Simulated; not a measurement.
Start of a relaxation of Al₃As:

```
Al As
1.0
     5.71977    0.00000    0.00000
    -2.85989    4.95347    0.00000
     0.00000    0.00000    4.56618
Al As
6 2
Cartesian
  0.0000 1.6591 3.4246
  1.4230 4.1239 3.4246
  -1.4230 4.1239 3.4246
  2.8599 3.2943 1.1415
  1.4369 0.8296 1.1415
  4.2829 0.8296 1.1415
  2.8599 1.6512 3.4246
  0.0000 3.3023 1.1415
```

The calculation used an electronic-structure code, DFT PBE, scalar-relativistic, plane waves, PAW. Cutoff 420 eV, Gaussian smearing, Γ-centred meshes. Cell and atoms relax first on a coarse mesh and then on a finer one. In between, the cell is made exact in the group found at 0.06 Å. In metals the finer mesh still leaves noise of several meV/atom or more. The steps can't lower the symmetry of their start. No spin polarisation.

A guess keeps its type if space group and coordination stay and the shape of the cell changes little (axis ratios within about 15 %, angles within 6°); the volume may change.

Question: Will the relaxed cell still be of the starting type?

Answer: It keeps its type. The symmetry stays P6_3/mmc (No. 194). The end has the Ni3Sn (D0_19) type. The volume per atom grows by 8.8 %, from 16.2 to 17.6 Å³. The shortest distance goes from 2.81 Å (Al–As) to 2.84 Å (Al–Al). The ratio c/a of the conventional cell changes by a factor of 1.08. Counting neighbours within 15 % of an atom's shortest distance, the start has Al 12, As 12 and the end Al 12, As 12.

Energies over the elements count from the elements' standard structures at the same level, with no fitted energy shifts.

Question: At what energy does it end?

Answer: +0.11 eV/atom. A positive value: parting into the elements would lower its energy.

The last run used a 12×12×8 mesh (in the run's order of axes) for its 8-atom cell and Gaussian smearing of 0.10 eV. The reference form of As is held partly by dispersion forces, which this level lacks. Symmetry constrained the relaxation, so the result can be a saddle point. Another cell of Al3As relaxed alike, in Pmmn, lies 21 meV/atom lower, so this cell isn't the stable form at this level.

Wall time of the runs with 8 atoms in the input, where recorded: PBE single point, 4.7 s; PBE cell relaxation (3 runs), 25 s to 5.5 min each. They ran on one thread of Arm Neoverse V2. Launch command: `dft run input.yaml --threads 1 --pin off --max-ram 2560MiB --backend cpu --events-out ev --progress --plain --runs-dir out`. The times give a sense of scale, and aren't a controlled comparison. The hosts were shared with other jobs. The program was a development build.
